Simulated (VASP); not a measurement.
# B2W (P6_3/mmc) in VASP: notebook, part 2 of 2

VASP 6.6.1.

### Step 3. Electric field gradients, r2SCAN

POSCAR

```
B2W
1.0
    2.9831000000      0.0000000000      0.0000000000
   -1.4915500000      2.5834403820      0.0000000000
    0.0000000000      0.0000000000     13.8790000000
B W
8 4
Direct
    0.3333333333      0.6666666667      0.9768530350
    0.6666666667      0.3333333333      0.4768530350
    0.3333333333      0.6666666667      0.5231469650
    0.6666666667      0.3333333333      0.0231469650
    0.3333333333      0.6666666667      0.7500000000
    0.6666666667      0.3333333333      0.2500000000
    0.0000000000      0.0000000000      0.2500000000
    0.0000000000      0.0000000000      0.7500000000
    0.3333333333      0.6666666667      0.1353048396
    0.6666666667      0.3333333333      0.6353048396
    0.3333333333      0.6666666667      0.3646951604
    0.6666666667      0.3333333333      0.8646951604
```

INCAR.step1

```
SYSTEM = B2W
ALGO = Normal
EDIFF = 1E-4
ENCUT = 520
GGA = PE
ISMEAR = -1
LASPH = .TRUE.
LCHARG = .FALSE.
LREAL = .FALSE.
LWAVE = .TRUE.
NBANDS = 52
NELM = 100
PREC = Accurate
SIGMA = 0.05
```

INCAR.step2

```
SYSTEM = B2W
ALGO = Normal
EDIFF = 1E-8
ENCUT = 520
ISIF = 2
ISMEAR = -1
ISTART = 1
LASPH = .TRUE.
LCHARG = .FALSE.
LEFG = .TRUE.
LMIXTAU = .TRUE.
LREAL = .FALSE.
LWAVE = .FALSE.
METAGGA = R2SCAN
NBANDS = 52
NELM = 100
PREC = Accurate
SIGMA = 0.05
```

KPOINTS

```
k-points
0
G
  13 13 3
  0 0 0
```

Potentials or basis: VASP PAW PBE potentials, release 64 (B, W_sv).

Command:

```bash
$ cat potpaw_PBE.64/B/POTCAR potpaw_PBE.64/W_sv/POTCAR > POTCAR
$ cp INCAR.step1 INCAR
$ mpirun -np 1 vasp_std > vasp.out
$ cp INCAR.step2 INCAR
$ mpirun -np 1 vasp_std > vasp.out
```

OUTCAR:

```text
SYSTEM = B2W
   EDIFF = 1E-8
   ENCUT = 520
   ISIF = 2
   ISMEAR = -1
   ISTART = 1
   LASPH = .TRUE.
   LREAL = .FALSE.
   METAGGA = R2SCAN
   NELM = 100
   PREC = Accurate

 ion  position               nearest neighbor table
   1  0.333  0.667  0.977-   4 1.84   4 1.84   4 1.84   9 2.20  12 2.32  12 2.32  12 2.32
   2  0.667  0.333  0.477-   3 1.84   3 1.84   3 1.84  10 2.20  11 2.32  11 2.32  11 2.32
   3  0.333  0.667  0.523-   2 1.84   2 1.84   2 1.84  11 2.20  10 2.32  10 2.32  10 2.32
   4  0.667  0.333  0.023-   1 1.84   1 1.84   1 1.84  12 2.20   9 2.32   9 2.32   9 2.32
   5  0.333  0.667  0.750-   8 1.72   8 1.72   8 1.72  10 2.35  12 2.35  10 2.35  12 2.35  12 2.35
                            10 2.35
   6  0.667  0.333  0.250-   7 1.72   7 1.72   7 1.72  11 2.35   9 2.35  11 2.35   9 2.35  11 2.35
                             9 2.35
   7  0.000  0.000  0.250-   6 1.72   6 1.72   6 1.72  11 2.35   9 2.35   9 2.35  11 2.35   9 2.35
                            11 2.35
   8  0.000  0.000  0.750-   5 1.72   5 1.72   5 1.72  12 2.35  10 2.35  12 2.35  10 2.35  12 2.35
                            10 2.35
   9  0.333  0.667  0.135-   1 2.20   4 2.32   4 2.32   4 2.32   6 2.35   7 2.35   6 2.35   7 2.35
                             7 2.35   6 2.35  11 3.18
  10  0.667  0.333  0.635-   2 2.20   3 2.32   3 2.32   3 2.32   5 2.35   5 2.35   8 2.35   8 2.35
                             8 2.35   5 2.35  12 3.18
  11  0.333  0.667  0.365-   3 2.20   2 2.32   2 2.32   2 2.32   6 2.35   7 2.35   6 2.35   7 2.35
                             7 2.35   6 2.35   9 3.18
  12  0.667  0.333  0.865-   4 2.20   1 2.32   1 2.32   1 2.32   5 2.35   5 2.35   8 2.35   8 2.35
                             8 2.35   5 2.35  10 3.18

  LATTYP: Found a hexagonal cell.
 ALAT       =     2.9831000000
 C/A-ratio  =     4.6525426570

  Lattice vectors:

 A1 = (   2.9831000000,   0.0000000000,   0.0000000000)
 A2 = (  -1.4915500000,   2.5834403820,   0.0000000000)
 A3 = (   0.0000000000,   0.0000000000,  13.8790000000)

Analysis of symmetry for initial positions (statically):
=====================================================================
 Subroutine PRICEL returns:
 Original cell was already a primitive cell.

 Routine SETGRP: Setting up the symmetry group for a
 hexagonal supercell.

 Subroutine GETGRP returns: Found 24 space group operations
 (whereof 12 operations were pure point group operations)
 out of a pool of 24 trial point group operations.

The static configuration has the point symmetry D_3d.
 The point group associated with its full space group is D_6h.

Analysis of symmetry for dynamics (positions and initial velocities):
=====================================================================
 Subroutine PRICEL returns:
 Original cell was already a primitive cell.

 Routine SETGRP: Setting up the symmetry group for a
 hexagonal supercell.

 Subroutine GETGRP returns: Found 24 space group operations
 (whereof 12 operations were pure point group operations)
 out of a pool of 24 trial point group operations.

The dynamic configuration has the point symmetry D_3d.
 The point group associated with its full space group is D_6h.

[... 170 lines left out ...]
 cond. band min:      11.3214044403   @ k =   0.0769   0.0000   0.3333
 fundamental gap:      0.0125704704
 Fermi energy:        11.3201743633

 k-point     1 :       0.0000    0.0000    0.0000
  band No.  band energies     occupation
      1     -65.2456      2.00000
      2     -65.2454      2.00000
      3     -65.2400      2.00000
      4     -65.2398      2.00000
      5     -29.1863      2.00000
      6     -29.1653      2.00000
[... 1309 lines left out ...]
     51      14.8994      0.00000
     52      15.0388      0.00000

 [... further k-points ...]
[... 5 lines left out ...]
  --------------------------------------------------------------------------------------
  -------------------------------------------------------------------------------------
  Total        6.4947648      6.4947648      6.1041610      0.0000000     -0.0000000      0.0000000
  in kB       97.2858275     97.2858275     91.4349280      0.0000000     -0.0000000      0.0000000
  external PRESSURE =      95.3355276 kB  Pullay stress =       0.0000000 kB

 VOLUME and BASIS-vectors are now :
 -----------------------------------------------------------------------------
  energy-cutoff  :      520.00
  volume of cell :      106.96
      direct lattice vectors                 reciprocal lattice vectors
     2.983100000  0.000000000  0.000000000     0.335221749  0.193540367  0.000000000
    -1.491550000  2.583440382  0.000000000     0.000000000  0.387080734  0.000000000
     0.000000000  0.000000000 13.879000000     0.000000000  0.000000000  0.072051301

 POSITION                                       TOTAL-FORCE (eV/Angst)
 -----------------------------------------------------------------------------------
     -0.00000      1.72229     13.55774         0.000000     -0.000000     -0.040359
      1.49155      0.86115      6.61824        -0.000000      0.000000     -0.040359
     -0.00000      1.72229      7.26076         0.000000     -0.000000      0.040359
      1.49155      0.86115      0.32126        -0.000000     -0.000000      0.040359
     -0.00000      1.72229     10.40925        -0.000000      0.000000     -0.000000
      1.49155      0.86115      3.46975         0.000000     -0.000000     -0.000000
      0.00000      0.00000      3.46975         0.000000     -0.000000     -0.000000
      0.00000      0.00000     10.40925        -0.000000      0.000000     -0.000000
     -0.00000      1.72229      1.87790         0.000000     -0.000000      0.046623
      1.49155      0.86115      8.81740        -0.000000      0.000000      0.046623
     -0.00000      1.72229      5.06160         0.000000     -0.000000     -0.046623
      1.49155      0.86115     12.00110        -0.000000     -0.000000     -0.046623
 -----------------------------------------------------------------------------------
    total drift:                               -0.000000      0.000000     -0.000000

  FREE ENERGIE OF THE ION-ELECTRON SYSTEM (eV)
  ---------------------------------------------------
  free  energy   TOTEN  =      -267.9602557223 eV

  energy  without entropy=     -267.9265726740  energy(sigma->0) =     -267.94341420

 Electric field gradients (V/A^2)
---------------------------------------------------------------------
 ion       V_xx      V_yy      V_zz      V_xy      V_xz      V_yz
---------------------------------------------------------------------
   1       3.854     3.854    -7.708     0.000    -0.000     0.000
   2       3.854     3.854    -7.708     0.000     0.000    -0.000
   3       3.854     3.854    -7.708     0.000     0.000    -0.000
   4       3.854     3.854    -7.708     0.000    -0.000     0.000
   5      -1.619    -1.619     3.238     0.000     0.000    -0.000
   6      -1.619    -1.619     3.238     0.000    -0.000     0.000
   7      -0.800    -0.800     1.600     0.000     0.000    -0.000
   8      -0.800    -0.800     1.600     0.000    -0.000     0.000
   9      51.311    51.311  -102.622     0.000    -0.000     0.000
  10      51.311    51.311  -102.622     0.000     0.000    -0.000
  11      51.311    51.311  -102.622     0.000     0.000    -0.000
  12      51.311    51.311  -102.622     0.000    -0.000     0.000
---------------------------------------------------------------------

 Electric field gradients after diagonalization (V/A^2)
 (convention: |V_zz| > |V_xx| > |V_yy|)
----------------------------------------------------------------------
 ion       V_xx      V_yy      V_zz     asymmetry (V_yy - V_xx)/ V_zz
----------------------------------------------------------------------
   1       3.854     3.854    -7.708       0.000
   2       3.854     3.854    -7.708       0.000
   3       3.854     3.854    -7.708       0.000
   4       3.854     3.854    -7.708       0.000
   5      -1.619    -1.619     3.238       0.000
   6      -1.619    -1.619     3.238       0.000
   7      -0.800    -0.800     1.600       0.000
   8      -0.800    -0.800     1.600       0.000
   9      51.311    51.311  -102.622       0.000
  10      51.311    51.311  -102.622       0.000
  11      51.311    51.311  -102.622       0.000
  12      51.311    51.311  -102.622       0.000
----------------------------------------------------------------------

           NMR quadrupolar parameters

 Cq : quadrupolar parameter    Cq=e*Q*V_zz/h
 eta: asymmetry parameters     (V_yy - V_xx)/ V_zz
 Q  : nuclear electric quadrupole moment in mb (millibarn)
----------------------------------------------------------------------
 ion       Cq(MHz)       eta       Q (mb)
----------------------------------------------------------------------
   1      -0.019       0.000       1.000
   2      -0.019       0.000       1.000
   3      -0.019       0.000       1.000
   4      -0.019       0.000       1.000
   5       0.008       0.000       1.000
   6       0.008       0.000       1.000
   7       0.004       0.000       1.000
   8       0.004       0.000       1.000
   9      -0.248       0.000       1.000
  10      -0.248       0.000       1.000
  11      -0.248       0.000       1.000
  12      -0.248       0.000       1.000
----------------------------------------------------------------------
```

It took 8.5 min on 1 thread of Intel Xeon 6975P-C (Granite Rapids), shared host; peak memory 0.36 GiB.

Results:

| Item | Value |
| --- | --- |
| Free energy | -267.9603 eV |
| Pressure | 9.5 GPa |
| Largest force | 0.047 eV/Å |
| Band gap on the k mesh | none (metal or under the smearing width) |

Forces on the atoms (eV/Å):
```
B    0.000  0.000 -0.040
B    0.000  0.000 -0.040
B    0.000  0.000  0.040
B    0.000  0.000  0.040
B    0.000  0.000  0.000
B    0.000  0.000  0.000
B    0.000  0.000  0.000
B    0.000  0.000  0.000
W    0.000  0.000  0.047
W    0.000  0.000  0.047
W    0.000  0.000 -0.047
W    0.000  0.000 -0.047
```

Electric field gradients, principal values (V/Å²):
| atom | Vxx | Vyy | Vzz |
| --- | --- | --- | --- |
| 1 B | 3.854 | 3.854 | -7.708 |
| 2 B | 3.854 | 3.854 | -7.708 |
| 3 B | 3.854 | 3.854 | -7.708 |
| 4 B | 3.854 | 3.854 | -7.708 |
| 5 B | -1.619 | -1.619 | 3.238 |
| 6 B | -1.619 | -1.619 | 3.238 |
| 7 B | -0.800 | -0.800 | 1.600 |
| 8 B | -0.800 | -0.800 | 1.600 |
| 9 W | 51.311 | 51.311 | -102.622 |
| 10 W | 51.311 | 51.311 | -102.622 |
| 11 W | 51.311 | 51.311 | -102.622 |
| 12 W | 51.311 | 51.311 | -102.622 |

Caveat: the PAW data sets were made with another functional, which shifts forces and pressure a little.
